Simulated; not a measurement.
Level of theory: DFT PBE, scalar-relativistic, plane waves, PAW. All cells share a 420 eV cutoff and Γ-centred k meshes spaced at most about 0.3 Å⁻¹ (about 0.25 or finer for metals, 2π included). No spin polarisation.

Temperature and zero-point effects are left out.

Two forms of YRu2Rh4 were relaxed alike.

A.

Space group P-3m1 (No. 164). a = 2.794 Å, b = 2.794 Å, c = 15.828 Å, α = 90.00°, β = 90.00°, γ = 120.00°
```json
{"atom": "Y", "site": "1b", "symmetry": "-3m.", "x": "0.0000", "y": "0.0000", "z": "0.5000"}
{"atom": "Ru", "site": "2c", "symmetry": "3m.", "x": "0.0000", "y": "0.0000", "z": "0.2041"}
{"atom": "Rh", "site": "2d", "symmetry": "3m.", "x": "0.6667", "y": "0.3333", "z": "0.3383"}
{"atom": "Rh", "site": "2d", "symmetry": "3m.", "x": "0.3333", "y": "0.6667", "z": "0.9280"}
```

B.

Space group Cmmm (No. 65). a = 8.381 Å, b = 9.803 Å, c = 2.799 Å, α = 90.00°, β = 90.00°, γ = 90.00°
```csv
atom,site,symmetry,x,y,z
Y,2a,mmm,0.0000,0.0000,0.0000
Ru,4f,..2/m,0.2500,0.7500,0.5000
Rh,4i,m2m,0.5000,0.8200,0.0000
Rh,4h,2mm,0.3168,0.0000,0.5000
```

**Question.** Which would you expect to be lower, and how large is the difference?

**Answer.** B is lower, by 19 meV/atom. A has space group P-3m1 (No. 164), 15.3 Å³/atom and no gap on its mesh; B has space group Cmmm (No. 65), 16.4 Å³/atom and no gap. Counting all near atoms (those within 1.25 times the shortest distance at each site; a plus sign parts nearer from farther groups; a slash parts the counts of unlike sites), A has Y 12, Ru 12, Rh 12 and B has Y 8, Ru 8, Rh 10+1/11. The lower one is the more open, so pressure narrows the difference. Even the lower one lies +0.14 eV/atom against the reference forms of the elements (uncorrected), so neither is stable at this level. Both come from invented guesses. The lowest form computed isn't among them: it has space group I4/mmm (No. 139), 16.0 Å³/atom and lies 0.33 eV/atom below the best shown.

For metals, differences of a few meV/atom aren't resolved. Cells relaxed within their symmetry can be saddle points. Some types were kept out of the candidates beforehand, so the set may lack a known form.
